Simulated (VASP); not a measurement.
**BaO in VASP: one cell, several levels of theory**

Aim: gap, levels, forces and stress of rocksalt BaO at fixed geometry. Runs: PBE, r2SCAN. The results are then set beside those of the unnamed code for the same cell.

Code: VASP 6.6.1. PAW datasets, plane waves. Spin-unpolarised throughout; all numbers are computed.

**1. The system as given**

The cell comes from an earlier relaxation with r2SCAN in another program.

Space group Fm-3m (No. 225), cubic; conventional cell a = 5.544 Å, 21.30 Å³ an atom. Around Ba lie 6 O at 2.77 Å; around O lie 6 Ba at 2.77 Å.

Coordinates:

```
CELL_PARAMETERS angstrom
0.00000 2.77194 2.77194
2.77194 0.00000 2.77194
2.77194 2.77194 0.00000
ATOMIC_POSITIONS crystal
Ba 0.00000 0.00000 0.00000
O 0.50000 0.50000 0.50000
```

**2. PBE**

The input, INCAR:

```
ENCUT = 520.000000
SIGMA = 0.020000
EDIFF = 1.00e-07
GGA = PE
PREC = Accurate
IBRION = -1
ISIF = 2
ISMEAR = -1
NBANDS = 15
NELM = 120
NSW = 0
LASPH = .TRUE.
LCHARG = .TRUE.
LELF = .TRUE.
LWAVE = .FALSE.
LREAL = .FALSE.
```

The input, KPOINTS:

```
KPOINTS created by Atomic Simulation Environment
0
Gamma
8 8 8
0 0 0
```

The input, KPOINTS_OPT:

```
special points
7
Reciprocal
0.0000000000 0.0000000000 0.0000000000 1
0.5000000000 0.0000000000 0.5000000000 1
0.6250000000 0.2500000000 0.6250000000 1
0.3750000000 0.3750000000 0.7500000000 1
0.5000000000 0.5000000000 0.5000000000 1
0.5000000000 0.2500000000 0.7500000000 1
0.0000000000 0.5000000000 0.5000000000 1
```

The input, POSCAR:

```
Ba O
 1.0000000000000000
    -0.0000000000000000    2.7719426815501929    2.7719426815501929
     2.7719426815501929    0.0000000000000000    2.7719426815501929
     2.7719426815501929    2.7719426815501929    0.0000000000000000
 Ba  O
   1   1
Cartesian
 -0.0000000000000000  0.0000000000000000  0.0000000000000000
  2.7719426815501929  2.7719426815501929  2.7719426815501929
```

Potentials: the recommended PBE PAW datasets, 16 valence electrons in the neutral cell.

Command:

```
$ mpirun -np 1 vasp_std
```

Printed to the terminal (iteration lines stand in OSZICAR):

```text
POSCAR found type information on POSCAR BaO
 POSCAR found :  2 types and       2 ions
 LDA part: xc-table for (Slater+PW92), standard interpolation
 POSCAR, INCAR and KPOINTS ok, starting setup
 FFT: planning ... GRIDC
 FFT: planning ... GRID_SOFT
 FFT: planning ... GRID
 WAVECAR not read
 entering main loop
 Start KPOINTS_OPT (optional k-point list driver)
k-point batch [1-7\7]
```

OSZICAR:

```text
N       E                     dE             d eps       ncg     rms          rms(c)
DAV:   1     0.760844355098E+02    0.76084E+02   -0.77425E+03   870   0.983E+02
DAV:   2    -0.108247724885E+02   -0.86909E+02   -0.77149E+02  1174   0.198E+02
DAV:   3    -0.143731648891E+02   -0.35484E+01   -0.35280E+01  1083   0.408E+01
DAV:   4    -0.144122783253E+02   -0.39113E-01   -0.39108E-01   997   0.446E+00
DAV:   5    -0.144130210513E+02   -0.74273E-03   -0.74272E-03  1109   0.532E-01    0.956E+00
DAV:   6    -0.120510849221E+02    0.23619E+01   -0.87672E+00   912   0.218E+01    0.626E+00
DAV:   7    -0.118183160114E+02    0.23277E+00   -0.64247E-01   997   0.626E+00    0.221E+00
DAV:   8    -0.117941075363E+02    0.24208E-01   -0.10330E-01  1052   0.322E+00    0.538E-01
DAV:   9    -0.117935036851E+02    0.60385E-03   -0.98214E-03  1010   0.930E-01    0.163E-01
DAV:  10    -0.117947647550E+02   -0.12611E-02   -0.26724E-03   926   0.404E-01    0.485E-02
DAV:  11    -0.117947421251E+02    0.22630E-04   -0.16153E-04  1073   0.106E-01    0.262E-02
DAV:  12    -0.117947497325E+02   -0.76075E-05   -0.22029E-05   926   0.406E-02    0.415E-03
DAV:  13    -0.117947491572E+02    0.57529E-06   -0.14604E-06  1087   0.107E-02    0.165E-03
DAV:  14    -0.117947493970E+02   -0.23981E-06   -0.60550E-07   947   0.617E-03    0.122E-03
DAV:  15    -0.117947493882E+02    0.88605E-08   -0.72111E-08   764   0.203E-03
   1 F= -.11794749E+02 E0= -.11794749E+02  d E =-.987238E-11
       N       E                     dE             ncg
DAV:   1     0.417258211199E+03   -0.36022E+04      210
DAV:   2    -0.175730237300E+03   -0.59299E+03      288
DAV:   3    -0.198942440176E+03   -0.23212E+02      282
DAV:   4    -0.199184169428E+03   -0.24173E+00      245
DAV:   5    -0.199189578582E+03   -0.54092E-02      281
DAV:   6    -0.199189632888E+03   -0.54306E-04      238
DAV:   7    -0.199189634144E+03   -0.12557E-05      280
DAV:   8    -0.199189634176E+03   -0.32011E-07      184
```

The lines after F= are the extra pass for the points of KPOINTS_OPT, at fixed density; their E is not a total energy.

OUTCAR, selected sections:

```text
k-points           NKPTS =     29   k-points in BZ     NKDIM =     29   number of bands    NBANDS=     15

   NELECT =      16.0000    total number of electrons

   dimension x,y,z NGX =    30 NGY =   30 NGZ =   30
   dimension x,y,z NGXF=    60 NGYF=   60 NGZF=   60

  energy-cutoff  :      520.00
  volume of cell :       42.60
      direct lattice vectors                 reciprocal lattice vectors
     0.000000000  2.771942682  2.771942682    -0.180378910  0.180378910  0.180378910
     2.771942682  0.000000000  2.771942682     0.180378910 -0.180378910  0.180378910
     2.771942682  2.771942682  0.000000000     0.180378910  0.180378910 -0.180378910

 k-points in reciprocal lattice and weights: KPOINTS created by Atomic Simulation Env
   0.00000000  0.00000000  0.00000000       0.002
   0.12500000  0.00000000  0.00000000       0.016
   0.25000000  0.00000000  0.00000000       0.016
   0.37500000  0.00000000  0.00000000       0.016
   0.50000000  0.00000000  0.00000000       0.008
   0.12500000  0.12500000  0.00000000       0.012
   0.25000000  0.12500000  0.00000000       0.047
   0.37500000  0.12500000  0.00000000       0.047
[... 21 more k-points ...]

 E-fermi :   2.2619

 k-point     1 :       0.0000    0.0000    0.0000
  band No.  band energies     occupation
      1     -24.0543      2.00000
      2     -13.1508      2.00000
      3      -8.5710      2.00000
      4      -8.5710      2.00000
      5      -8.5710      2.00000
      6       1.5231      2.00000
      7       1.5231      2.00000
      8       1.5231      2.00000
      9       5.3910      0.00000
     10       6.5422      0.00000
     11       6.5422      0.00000
     12       6.5422      0.00000
     13       8.8014      0.00000
     14       8.8014      0.00000
     15      11.8307      0.00000

 k-point     2 :       0.1250    0.0000    0.0000
  band No.  band energies     occupation
      1     -24.0187      2.00000
      2     -13.2560      2.00000
      3      -8.6069      2.00000
      4      -8.5891      2.00000
      5      -8.5891      2.00000
      6       1.1879      2.00000
      7       1.3241      2.00000
      8       1.3241      2.00000
      9       6.0231      0.00000
     10       6.4296      0.00000
     11       6.8308      0.00000
     12       6.8308      0.00000
     13       9.1980      0.00000
     14       9.1980      0.00000
     15      12.7822      0.00000

 k-point     3 :       0.2500    0.0000    0.0000
  band No.  band energies     occupation
      1     -23.9304      2.00000
      2     -13.5102      2.00000
      3      -8.6873      2.00000
      4      -8.6320      2.00000
      5      -8.6320      2.00000
      6       0.5617      2.00000
      7       0.8998      2.00000
      8       0.8998      2.00000
      9       6.3214      0.00000
     10       7.6110      0.00000
     11       7.6110      0.00000
     12       7.6234      0.00000
     13      10.1819      0.00000
     14      10.1819      0.00000
     15      14.8355      0.00000

 k-point     4 :       0.3750    0.0000    0.0000
  band No.  band energies     occupation
      1     -23.8390      2.00000
      2     -13.7654      2.00000
      3      -8.7596      2.00000
      4      -8.6736      2.00000
      5      -8.6736      2.00000
      6       0.0592      2.00000
      7       0.5329      2.00000
      8       0.5329      2.00000
      9       6.5909      0.00000
     10       8.5526      0.00000
     11       8.5526      0.00000
     12       9.2619      0.00000
     13      11.4250      0.00000
     14      11.4250      0.00000
     15      15.6929      0.00000

 k-point     5 :       0.5000    0.0000    0.0000
  band No.  band energies     occupation
      1     -23.8002      2.00000
      2     -13.8713      2.00000
      3      -8.7875      2.00000
      4      -8.6904      2.00000
      5      -8.6904      2.00000
      6      -0.1277      2.00000
      7       0.3935      2.00000
      8       0.3935      2.00000
      9       6.7822      0.00000
     10       9.0046      0.00000
     11       9.0046      0.00000
     12      10.0287      0.00000
     13      12.3308      0.00000
     14      12.3308      0.00000
     15      15.2991      0.00000

[... the tables of k-points 6 to 29 left out ...]

  Total        0.7537247      0.7537247      0.7537247      0.0000000      0.0000000      0.0000000
  in kB       28.3491848     28.3491848     28.3491848      0.0000000      0.0000000      0.0000000
  external PRESSURE =      28.3491848 kB  Pullay stress =       0.0000000 kB

 POSITION                                       TOTAL-FORCE (eV/Angst)
 -----------------------------------------------------------------------------------
      0.00000      0.00000      0.00000        -0.000000     -0.000000     -0.000000
      2.77194      2.77194      2.77194         0.000000      0.000000      0.000000
 -----------------------------------------------------------------------------------
    total drift:                                0.000000      0.000000      0.000000

  FREE ENERGIE OF THE ION-ELECTRON SYSTEM (eV)
  ---------------------------------------------------
  free  energy   TOTEN  =       -11.7947493882 eV

  energy  without entropy=      -11.7947493882  energy(sigma->0) =      -11.79474939
```

Hardware: 1 MPI rank of Intel Xeon Platinum 8488C, shared host.

The levels at the points of KPOINTS_OPT are read from vasprun.xml.

Levels at the named points, in eV from the top of band v (v: the last filled band by count, c: the next):

```csv
point,v−1,v,c,c+1
Γ,-0.34,-0.34,3.53,4.68
X,-0.15,0.00,1.98,5.96
U,-0.73,-0.14,3.42,6.55
K,-0.73,-0.14,3.42,6.55
L,-1.47,-1.47,4.92,7.15
W,-0.20,-0.20,4.61,4.61
```

Gap with PBE: 1.98 eV, direct (X). Pressure: 2.83 GPa; the forces vanish within 0.01 eV/Å.

The maps below are laid out on this run's own conventional cell (a, b, c = 5.544, 5.544, 5.544 Å).

Density in a lattice plane of the grid's cell (edges 5.54 and 5.54 Å, at 0.000 of the third edge), which holds Ba and O.

Values in e/Å³, 12 rows by 12 columns:
```
1.17 1.34 0.69 0.17 0.32 1.57 3.59 1.56 0.32 0.17 0.69 1.34
0.94 0.69 0.25 0.08 0.12 0.32 0.50 0.32 0.12 0.08 0.25 0.69
0.23 0.17 0.08 0.05 0.08 0.17 0.23 0.17 0.08 0.05 0.08 0.17
0.50 0.32 0.12 0.08 0.25 0.69 0.94 0.69 0.25 0.08 0.12 0.32
3.59 1.57 0.32 0.17 0.69 1.34 1.17 1.34 0.69 0.17 0.32 1.56
8.01 3.59 0.50 0.23 0.94 1.17 0.11 1.17 0.94 0.23 0.50 3.59
3.59 1.56 0.32 0.17 0.69 1.34 1.17 1.34 0.69 0.17 0.32 1.57
0.50 0.32 0.12 0.08 0.25 0.69 0.94 0.69 0.25 0.08 0.12 0.32
0.23 0.17 0.08 0.05 0.08 0.17 0.23 0.17 0.08 0.05 0.08 0.17
0.94 0.69 0.25 0.08 0.12 0.32 0.50 0.32 0.12 0.08 0.25 0.69
1.17 1.34 0.69 0.17 0.32 1.56 3.59 1.57 0.32 0.17 0.69 1.34
0.11 1.17 0.94 0.23 0.50 3.59 8.01 3.59 0.50 0.23 0.94 1.17
```
Columns run along the first of these edges and rows up along the second, over one cell in 12 and 12 even steps from the bottom left corner. Atoms in the plane (fractional): Ba at (0.00, 0.00), Ba at (0.50, 0.50), O at (0.00, 0.50), O at (0.50, 0.00).

ELF in the same plane.

Values, 12 rows by 12 columns:
```
0.76 0.86 0.80 0.11 0.50 0.82 0.78 0.82 0.50 0.11 0.80 0.86
0.85 0.80 0.46 0.06 0.25 0.50 0.57 0.50 0.25 0.06 0.46 0.80
0.14 0.11 0.06 0.02 0.06 0.11 0.14 0.11 0.06 0.02 0.06 0.11
0.57 0.50 0.25 0.06 0.46 0.80 0.85 0.80 0.46 0.06 0.25 0.50
0.78 0.82 0.50 0.11 0.80 0.86 0.76 0.86 0.80 0.11 0.50 0.82
0.31 0.78 0.57 0.14 0.85 0.76 0.37 0.76 0.85 0.14 0.57 0.78
0.78 0.82 0.50 0.11 0.80 0.86 0.76 0.86 0.80 0.11 0.50 0.82
0.57 0.50 0.25 0.06 0.46 0.80 0.85 0.80 0.46 0.06 0.25 0.50
0.14 0.11 0.06 0.02 0.06 0.11 0.14 0.11 0.06 0.02 0.06 0.11
0.85 0.80 0.46 0.06 0.25 0.50 0.57 0.50 0.25 0.06 0.46 0.80
0.76 0.86 0.80 0.11 0.50 0.82 0.78 0.82 0.50 0.11 0.80 0.86
0.37 0.76 0.85 0.14 0.57 0.78 0.31 0.78 0.57 0.14 0.85 0.76
```
Columns run along the first of these edges and rows up along the second, over one cell in 12 and 12 even steps from the bottom left corner. Atoms in the plane (fractional): Ba at (0.00, 0.00), Ba at (0.50, 0.50), O at (0.00, 0.50), O at (0.50, 0.00).

Both are smooth fields of the valence electrons: close to the nuclei they are not physical.

Maxima of ELF outside the ion cores: 0.83 in the shell around O, 0.6 Å from O.

**3. r2SCAN**

The input, INCAR:

```
ENCUT = 520.000000
SIGMA = 0.010000
EDIFF = 1.00e-07
ALGO = Normal
METAGGA = R2SCAN
PREC = Accurate
IBRION = -1
ISIF = 2
ISMEAR = 0
NBANDS = 15
NELM = 120
NSW = 0
LASPH = .TRUE.
LCHARG = .FALSE.
LWAVE = .FALSE.
LREAL = .FALSE.
```

KPOINTS is that of step 2.

KPOINTS_OPT is that of step 2.

POSCAR is that of step 2.

Command:

```
$ mpirun -np 1 vasp_std
```

Standard output, without the iteration lines:

```text
POSCAR found type information on POSCAR BaO
 POSCAR found :  2 types and       2 ions
 -----------------------------------------------------------------------------
|                                                                             |
|                                                                             |
|     You enforced a specific xc type in the INCAR file but a different       |
|     I HOPE YOU KNOW WHAT YOU ARE DOING!                                     |
|                                                                             |
 -----------------------------------------------------------------------------

 LDA part: xc-table for (None), standard interpolation
 POSCAR, INCAR and KPOINTS ok, starting setup
 FFT: planning ... GRIDC
 FFT: planning ... GRID_SOFT
 FFT: planning ... GRID
 WAVECAR not read
 entering main loop
 Start KPOINTS_OPT (optional k-point list driver)
k-point batch [1-7\7]
```

OSZICAR:

```text
N       E                     dE             d eps       ncg     rms          rms(c)
DAV:   1     0.476463379422E+02    0.47646E+02   -0.79654E+03   870   0.101E+03
DAV:   2    -0.414886487559E+02   -0.89135E+02   -0.78995E+02  1166   0.204E+02
DAV:   3    -0.452791719933E+02   -0.37905E+01   -0.37661E+01  1105   0.426E+01
DAV:   4    -0.453215660580E+02   -0.42394E-01   -0.42387E-01   975   0.476E+00
DAV:   5    -0.453223218037E+02   -0.75575E-03   -0.75573E-03  1109   0.534E-01    0.894E+00
DAV:   6    -0.376838799260E+02    0.76384E+01   -0.54342E+00   996   0.193E+01    0.411E+00
DAV:   7    -0.378227979046E+02   -0.13892E+00   -0.20727E-01   968   0.395E+00    0.228E+00
DAV:   8    -0.378238808616E+02   -0.10830E-02   -0.12389E-01   884   0.347E+00    0.454E-01
DAV:   9    -0.378228167902E+02    0.10641E-02   -0.16394E-02  1143   0.948E-01    0.212E-01
DAV:  10    -0.378242538142E+02   -0.14370E-02   -0.71683E-03   919   0.765E-01    0.263E-01
DAV:  11    -0.378227244810E+02    0.15293E-02   -0.33697E-03   954   0.440E-01    0.133E-02
DAV:  12    -0.378227254468E+02   -0.96584E-06   -0.15659E-04   934   0.111E-01    0.353E-02
DAV:  13    -0.378227047305E+02    0.20716E-04   -0.26043E-05  1073   0.442E-02    0.459E-03
DAV:  14    -0.378227055904E+02   -0.85996E-06   -0.42097E-06   941   0.162E-02    0.655E-03
DAV:  15    -0.378227057594E+02   -0.16893E-06   -0.20352E-07   940   0.373E-03    0.518E-03
DAV:  16    -0.378227057471E+02    0.12241E-07   -0.38845E-08   477   0.159E-03
   1 F= -.37822706E+02 E0= -.37822706E+02  d E =-.260713E-16
       N       E                     dE             ncg
DAV:   1     0.377865808778E+03   -0.36416E+04      210
DAV:   2    -0.239299984392E+03   -0.61717E+03      288
DAV:   3    -0.263003729388E+03   -0.23704E+02      282
DAV:   4    -0.263244929674E+03   -0.24120E+00      252
DAV:   5    -0.263250053325E+03   -0.51237E-02      259
DAV:   6    -0.263250251777E+03   -0.19845E-03      252
DAV:   7    -0.263250262108E+03   -0.10332E-04      258
DAV:   8    -0.263250262732E+03   -0.62375E-06      206
DAV:   9    -0.263250262773E+03   -0.40717E-07      211
```

Parts of OUTCAR:

```text
k-points           NKPTS =     29   k-points in BZ     NKDIM =     29   number of bands    NBANDS=     15

   NELECT =      16.0000    total number of electrons

   dimension x,y,z NGX =    30 NGY =   30 NGZ =   30
   dimension x,y,z NGXF=    60 NGYF=   60 NGZF=   60

  energy-cutoff  :      520.00
  volume of cell :       42.60
      direct lattice vectors                 reciprocal lattice vectors
     0.000000000  2.771942682  2.771942682    -0.180378910  0.180378910  0.180378910
     2.771942682  0.000000000  2.771942682     0.180378910 -0.180378910  0.180378910
     2.771942682  2.771942682  0.000000000     0.180378910  0.180378910 -0.180378910

 k-points in reciprocal lattice and weights: KPOINTS created by Atomic Simulation Env
   0.00000000  0.00000000  0.00000000       0.002
   0.12500000  0.00000000  0.00000000       0.016
   0.25000000  0.00000000  0.00000000       0.016
   0.37500000  0.00000000  0.00000000       0.016
   0.50000000  0.00000000  0.00000000       0.008
   0.12500000  0.12500000  0.00000000       0.012
   0.25000000  0.12500000  0.00000000       0.047
   0.37500000  0.12500000  0.00000000       0.047
[... 21 more k-points ...]

 E-fermi :   1.6863

 k-point     1 :       0.0000    0.0000    0.0000
  band No.  band energies     occupation
      1     -25.0436      2.00000
      2     -14.3424      2.00000
      3      -9.1292      2.00000
      4      -9.1292      2.00000
      5      -9.1292      2.00000
      6       1.2681      2.00000
      7       1.2681      2.00000
      8       1.2681      2.00000
      9       5.7479      0.00000
     10       6.7568      0.00000
     11       6.7568      0.00000
     12       6.7568      0.00000
     13       9.1919      0.00000
     14       9.1919      0.00000
     15      12.0081      0.00000

 k-point     2 :       0.1250    0.0000    0.0000
  band No.  band energies     occupation
      1     -25.0060      2.00000
      2     -14.4419      2.00000
      3      -9.1728      2.00000
      4      -9.1467      2.00000
      5      -9.1467      2.00000
      6       0.9548      2.00000
      7       1.0726      2.00000
      8       1.0726      2.00000
      9       6.3517      0.00000
     10       6.6418      0.00000
     11       7.0519      0.00000
     12       7.0519      0.00000
     13       9.5950      0.00000
     14       9.5950      0.00000
     15      12.9978      0.00000

 k-point     3 :       0.2500    0.0000    0.0000
  band No.  band energies     occupation
      1     -24.9132      2.00000
      2     -14.6834      2.00000
      3      -9.2713      2.00000
      4      -9.1880      2.00000
      5      -9.1880      2.00000
      6       0.3499      2.00000
      7       0.6520      2.00000
      8       0.6520      2.00000
      9       6.4908      0.00000
     10       7.8503      0.00000
     11       7.8503      0.00000
     12       7.9742      0.00000
     13      10.6012      0.00000
     14      10.6012      0.00000
     15      15.1343      0.00000

 k-point     4 :       0.3750    0.0000    0.0000
  band No.  band energies     occupation
      1     -24.8169      2.00000
      2     -14.9274      2.00000
      3      -9.3609      2.00000
      4      -9.2281      2.00000
      5      -9.2281      2.00000
      6      -0.1445      2.00000
      7       0.2850      2.00000
      8       0.2850      2.00000
      9       6.7528      0.00000
     10       8.8176      0.00000
     11       8.8176      0.00000
     12       9.5980      0.00000
     13      11.8698      0.00000
     14      11.8698      0.00000
     15      16.1988      0.00000

 k-point     5 :       0.5000    0.0000    0.0000
  band No.  band energies     occupation
      1     -24.7759      2.00000
      2     -15.0293      2.00000
      3      -9.3957      2.00000
      4      -9.2443      2.00000
      5      -9.2443      2.00000
      6      -0.3295      2.00000
      7       0.1449      2.00000
      8       0.1449      2.00000
      9       6.9480      0.00000
     10       9.2855      0.00000
     11       9.2855      0.00000
     12      10.3183      0.00000
     13      12.7784      0.00000
     14      12.7784      0.00000
     15      15.8777      0.00000

[... the tables of k-points 6 to 29 left out ...]

  Total        0.4428126      0.4428126      0.4428126     -0.0000000     -0.0000000      0.0000000
  in kB       16.6551222     16.6551222     16.6551222     -0.0000000     -0.0000000      0.0000000
  external PRESSURE =      16.6551222 kB  Pullay stress =       0.0000000 kB

 POSITION                                       TOTAL-FORCE (eV/Angst)
 -----------------------------------------------------------------------------------
      0.00000      0.00000      0.00000         0.000000      0.000000     -0.000000
      2.77194      2.77194      2.77194         0.000000      0.000000      0.000000
 -----------------------------------------------------------------------------------
    total drift:                                0.000000      0.000000      0.000000

  FREE ENERGIE OF THE ION-ELECTRON SYSTEM (eV)
  ---------------------------------------------------
  free  energy   TOTEN  =       -37.8227057471 eV

  energy  without entropy=      -37.8227057471  energy(sigma->0) =      -37.82270575
```

Hardware: 1 MPI rank of Intel Xeon Platinum 8488C, shared host.

The levels at the points of KPOINTS_OPT are read from vasprun.xml.

Near the gap, in eV above the top of the last filled band v; c is the band after it:

```csv
point,v−1,v,c,c+1
Γ,-0.37,-0.37,4.11,5.12
X,-0.17,0.00,2.32,6.56
U,-0.75,-0.15,3.78,7.00
K,-0.75,-0.15,3.78,7.00
L,-1.49,-1.49,5.31,7.65
W,-0.21,-0.21,5.00,5.00
```

Gap with r2SCAN: 2.32 eV, direct ((0.50, 0.50, 0.00)). The pressure is 1.67 GPa; the forces vanish within 0.01 eV/Å.

**4. Summary**

```
 level  gap (eV)  pressure (GPa)  unnamed: gap (eV)  unnamed: pressure (GPa)
   PBE      1.98            2.83              2.05                    1.15
r2SCAN      2.32            1.67              2.38                    0.00
```

**Reading.** The gap spans 1.98 eV (PBE) to 2.32 eV (r2SCAN). Spin-orbit coupling is left out, though the cell holds Ba (Z = 56). The pressure is highest with PBE (2.8 GPa) and lowest with r2SCAN (1.7 GPa), which orders the cells that they would relax to. The two programs agree on the gap within 0.08 eV, far less than the spread between functionals. Datasets and cutoffs are each program's own.
